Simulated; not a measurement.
Input

```yaml
crystal:
  lattice:
    - [3.4762248784, 0.0, 0.0]
    - [-1.7381124392, 3.0104990539, 0.0]
    - [0.0, 0.0, 5.7013880614]
  atoms:
    - { symbol: Pb, position: [0.3333333333, 0.6666666667, 0.25] }
    - { symbol: Pb, position: [0.6666666667, 0.3333333333, 0.75] }
hamiltonian:
  xc: pbesol
  pseudopotentials:
    kind: paw
    paw:
      Pb: "pseudopotentials/Pb.paw"
basis:
  ecutwfc: 420
  fft_grid_basis: typed
kpoints:
  mp_grid: { grid: [12, 12, 6], shift: [0, 0, 0] }
magnetization:
  spin_polarized: false
scf:
  occupations: { method: fermi_dirac, width: 0.1 }
  lower_state_search: "off"
output:
  stress: true
```

and its output:

```
Warning: the record states the generating functional pbe (its physics header spells it `PBE`), which answers neither for hamiltonian.xc's functional nor for the pbesol family's — results may be inconsistent (PPs are generated against a specific XC)
Engine: dft, x86_64-unknown-linux-gnu
Pseudopotentials: kind: paw
Pseudopotential: Pb, paw, valence charge 14, recommended cutoff 420 eV (normal) 
Functional definition: PBEsol
  exchange = pbesol_x
  correlation = pbesol_c
Crystal: 2 atoms, lattice volume = 59.666 Å³
Basis set: ecut = 420 eV, 1141 PW (Γ)
Bands: 18, of which v1, the nominal top of the filled ones, is band 14 counted from 1 (13 counted from 0)
Symmetry: 24 space group operations
Space group: P63/mmc (ITA 194), of the structure as read, at distance tolerance 3.9e-5 Å
k-points: 76 of 864
Non-local potential: Pb, projectors of the file, l = 0: 2, l = 1: 2, l = 2: 2, l = 3: 2
PAW form: soft (Blöchl's): semilocal exchange-correlation on the pseudo side does not see the compensation charge
PAW frozen core: Pb, regenerated for the run's functional, and the local potential with it (the file was generated under x = pbe(κ = 0.804, μ = 0.2195149727645171), c = pbe(β = 0.06672455060314922))
PAW one-centre angular grid: Pb, 590 points (default); XC on 64 Gauss nodes
Initial density: superposition of atomic densities (neutral atoms: chi_scale 0, normalization atom), corrected by the library's trained network
Initial wavefunctions: pseudopotential atomic-orbital guess
Functional: x = pbesol(κ = 0.804, μ = 0.12345679012345678), c = pbesol(β = 0.046)
SCF iter   1: F=—  HF=-23509.892506 eV  |F-HF|=—  |Δ(HF+E_count)|=         —  Δρ=1.89e-3  dr2=2.00e-3  ethr=1.77e-3  ⟨swp⟩=5.9  Hψ=6362  notcnv=0
SCF iter   2: F=—  HF=-23509.890108 eV  |F-HF|=—  |Δ(HF+E_count)|=   2.40e-3  Δρ=1.20e-3  dr2=8.40e-4  ethr=7.13e-6  ⟨swp⟩=2.6  Hψ=3081  notcnv=0
SCF iter   3: F=—  HF=-23509.889829 eV  |F-HF|=—  |Δ(HF+E_count)|=   2.79e-4  Δρ=5.84e-4  dr2=1.17e-4  ethr=3.00e-6  ⟨swp⟩=2.0  Hψ=2423  notcnv=0
SCF iter   4: F=—  HF=-23509.889784 eV  |F-HF|=—  |Δ(HF+E_count)|=   4.46e-5  Δρ=1.34e-4  dr2=1.06e-5  ethr=4.19e-7  ⟨swp⟩=2.0  Hψ=2386  notcnv=0
SCF iter   5: F=—  HF=-23509.889782 eV  |F-HF|=—  |Δ(HF+E_count)|=   2.32e-6  Δρ=8.69e-5  dr2=3.86e-6  ethr=3.80e-8  ⟨swp⟩=2.1  Hψ=2270  notcnv=0
SCF iter   6: F=—  HF=-23509.889780 eV  |F-HF|=—  |Δ(HF+E_count)|=   1.38e-6  Δρ=3.09e-5  dr2=4.35e-7  ethr=1.38e-8  ⟨swp⟩=2.2  Hψ=2108  notcnv=0
SCF iter   7: F=-23509.889780 eV  HF=-23509.889780 eV  |F-HF|=9.14e-9  |Δ(HF+E_count)|=   1.94e-7  Δρ=5.05e-6  dr2=1.01e-8  ethr=3.57e-10  ⟨swp⟩=4.5  Hψ=4946  notcnv=0
SCF 1 converged in 7 iterations: F = -23509.889780 eV  dr2 = 1.01e-8
SCF converged after 7 iterations
Free energy (F): -23509.889780 eV
Harris-Foulkes:  -23509.889780 eV  (|F-HF|=9.14e-9)
Internal energy: -23509.853188 eV  (E = F + TS)
E sigma→0 (E₀):  -23509.871484 eV
Entropy (-TS):   -0.036592 eV (-18.296 meV/atom)
Fermi energy:    11.008960 eV
--- Per-component energies (eV) ---
  E_band       = -70.864417
  E_kinetic    = 578.674893
  E_local      = -2012.032496  (includes V_loc(G=0)·N_el)
  E_nonlocal   = 703.333957
  E_hartree    = 798.048052
  E_xc         = -438.304302
  E_vxc        = -265.883466  (∫ρ·V_xc dr)
  E_paw        = -20511.461836  (= ΣΔE_a)
  E_vpaw       = -671.058800  (= ΣTr[D̂ρ^β])
  E_aug_tail   = 0.000091  (compensation charges beyond the density's cutoff)
  E_ewald      = -2628.235779
  E_core_change = 0.124233  (= ΣΔE_core)
  E_smearing   = -0.036592  (= −TS)
  E_closure    = -0.000000  (closes the sum)
  Σ components = -23509.889780   (vs F -23509.889780, Δ=0.00e0)
--- Stress (GPa, compression-positive) ---
       -0.092680       0.000000       0.000000
        0.000000      -0.092680       0.000000
        0.000000       0.000000       0.157113
  P = ⅓ Tr σ = -0.0094 GPa (-0.094 kbar)
```

Run time: the PBEsol equation of state behind this (2 atoms in its input) took 3.7 s (wall time) on 2 threads (processor not recorded). The program was a development build.
